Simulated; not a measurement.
Theory: DFT PBE, scalar-relativistic, plane waves, PAW. Cutoff 420 eV, Γ-centred meshes of about 0.25 Å⁻¹ or finer for metals and 0.3 Å⁻¹ for insulators (2π included), Gaussian smearing. No spin polarisation.

Temperature and zero-point effects are left out.

Two relaxed structures of Ga3P:

A.

```
Ga P
1.0
     6.82845    0.00000    0.00000
     0.00000    7.43783    0.00000
     0.00000    0.00000    6.05361
Ga P
12 4
Cartesian
  0.9436 5.5784 1.6051
  4.3578 5.5784 1.4218
  4.5068 4.0651 3.8512
  4.5068 7.0917 3.8512
  1.0925 7.0917 5.2292
  1.0925 4.0651 5.2292
  5.8849 1.8595 4.4486
  2.4707 1.8595 4.6319
  5.7359 0.3462 0.8244
  2.3217 0.3462 2.2024
  5.7359 3.3728 0.8244
  2.3217 3.3728 2.2024
  6.6385 5.5784 3.7506
  3.2242 5.5784 5.3298
  0.1900 1.8595 2.3030
  3.6042 1.8595 0.7238
```

B.

```
Ga P
1.0
     0.00000    2.69251    5.13959
     2.61009    0.00000    5.13959
     2.61009    2.69251    0.00000
Ga P
3 1
Direct
  0.50000 0.50000 0.50000
  0.50000 0.00000 0.00000
  0.00000 0.50000 0.50000
  0.00000 0.00000 0.00000
```

Question: Which would you expect to be lower, and how large is the difference?

Answer: A is lower, by 82 meV/atom. A has space group Pnma (No. 62), 19.2 Å³/atom and no gap on its mesh; B has space group Fmmm (No. 69), 18.1 Å³/atom and no gap. Counting Ga atoms around P (those within 1.25 times the shortest such distance or 1.15 times the sum of covalent radii, 1.27 where that leaves under three), A has P 5 and B has P 8. The lower one is the more open, so pressure narrows the difference. Both come from trial cells of a structure search, whose lowest cell (P-4m2, 22.5 Å³/atom) lies 87 meV/atom below the lower of the two.

Cells relaxed within their symmetry can be saddle points. Some types were kept out of the candidates beforehand, so the set may lack a known form.

Time and hardware: 3 of the runs behind this (PBE cell relaxation; inputs of 4 to 16 atoms) took 37 s to 13 min of wall time each, on one thread of Intel Xeon 6975P-C (Granite Rapids). Launch command: `dft run input.yaml --threads 1 --pin off --max-ram 2560MiB --backend cpu --events-out ev --progress --plain --runs-dir out`. The hosts were shared, so the times are rough. The program was a development build.
